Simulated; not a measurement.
The elements of this relaxed trial crystal are hidden behind letters.

```
lattice vectors (Å)
   3.6774    0.0000    0.0000
   0.0000    3.6774    0.0000
   0.0000    0.0000   10.3972
fractional positions
X 0.0000 0.0000 0.7527
X 0.0000 0.0000 0.2473
X 0.5000 0.5000 0.5000
Z 0.5000 0.5000 0.0000
Q 0.0000 0.0000 0.0000
Q 0.5000 0.5000 0.2463
Q 0.0000 0.0000 0.5000
Q 0.5000 0.5000 0.7537
```

Theory: DFT PBE, scalar-relativistic, plane waves, PAW. Plane waves to 420 eV, an 8×8×4 mesh through Γ for the 8-atom cell and 0.02 eV Gaussian smearing; no spin polarisation.

```
Space group                              : P4/mmm (No. 123)
Conventional cell                        : a = 3.677 Å, c = 10.397 Å
Volume per atom                          : 17.58 Å³
Density                                  : 3.15 g/cm³
Energy over the elements                 : −1.203 eV/atom
Gap on the 8×8×4 mesh of the 8-atom cell : 1.03 eV
```

Energies are uncorrected and count from the elements' standard states at the same level.

Question: X is an s-block element of period 3, Z is a d-block element of period 4 and Q is a p-block element of period 3. Which elements are they?

Answer: X = Mg, Z = Zn, Q = S, so the formula is Mg3ZnS4. Density times volume gives a mean mass of 3.15 × 17.58/1.6605 = 33.3 u per atom, and this set has 33.3 u. Mg on a site of symmetry 4mm is surrounded by 6 S at 2.57–2.63 Å; Zn has 6 S at 2.56–2.60 Å; S on a site of symmetry 4/mmm has 2 Mg at 2.57 Å and 4 Zn at 2.60 Å; 3 more sites not described. Other sets within the hints have nearly the same mass, so mass alone doesn't settle it; this one was computed.

Kohn–Sham gaps at this level usually fall short of measured ones. A later test with randomly moved atoms ended 1 meV/atom lower on a coarse mesh, in Pmm2 at a loose tolerance, which is no clear verdict on its stability. Another cell of Mg3ZnS4 relaxed alike, in P-4m2, lies 68 meV/atom lower, so this cell isn't the stable form at this level.

Wall times with 8 atoms in the input, where recorded: PBE single point, 11 s; PBE cell relaxation (4 runs), 32 s to 2.1 min each. They ran on one thread of Intel Xeon at 2.5 GHz (Skylake/Cascade Lake). Launch command: `dft run input.yaml --threads 1 --pin off --max-ram 2560MiB --backend cpu --events-out ev --progress --plain --runs-dir out`. This isn't a like-for-like benchmark. The hosts were shared with other jobs. The program was a development build.
